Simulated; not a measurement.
Relaxed free-standing sheet of EuClF:

```yaml
crystal:
  lattice:
    - [3.88205, 0.00000, 0.00000]
    - [-1.94102, 3.36195, 0.00000]
    - [0.00000, 0.00000, 32.00000]
  periodic: [true, true, false]
  atoms:
    - { symbol: Eu, position: [0.00000, 0.00000, 0.50696] }
    - { symbol: F, position: [0.33333, 0.66667, 0.54211] }
    - { symbol: Cl, position: [0.33333, 0.66667, 0.45092] }
```

All numbers below come from DFT PBE+U+D3(BJ), scalar-relativistic, plane waves, PAW. Cutoff 420 eV; k points 9×9×1 on the computed 3-atom cell (Γ-centred); Gaussian smearing, width 0.02 eV; U_eff Eu 6.00 eV on the f shells (Löwdin-orthogonalised atomic orbitals); collinear spin with starting moments 7.4 0.0 0.0 μB. The sheet is isolated along c (Coulomb cut-off).

```
Band gap on the sampled k points                  : 3.24 eV
Least direct gap                                  : 3.24 eV (the gap is direct)
Ionisation potential from the Kohn-Sham band edge : 5.51 eV (top face), 7.34 eV (bottom face)
Electron affinity from the Kohn-Sham band edge    : 2.27 eV (top face), 4.09 eV (bottom face)
Moment                                            : 7.00 μB per cell
Bader charges (e)                                 : Eu1 1.55, F2 -0.83, Cl3 -0.72
```

The state reached may not be the lowest one. Spin-orbit coupling is left out, which matters for the bands of heavy elements. The sheet is a generated trial structure of the 1H type, which may not exist.

Time and hardware: the PBE+U+D3(BJ) single point behind this (3 atoms in its input) took 31 s of wall time on 4 threads of Intel Xeon Platinum 8581C (Emerald Rapids), with a peak memory of 1.3 GiB. Launch command: `dft run input.yaml --threads 4 --pin off --max-ram 10240MiB --backend cpu --events-out ev --progress --plain --runs-dir out`. The host was shared with other jobs. The program was a development build.
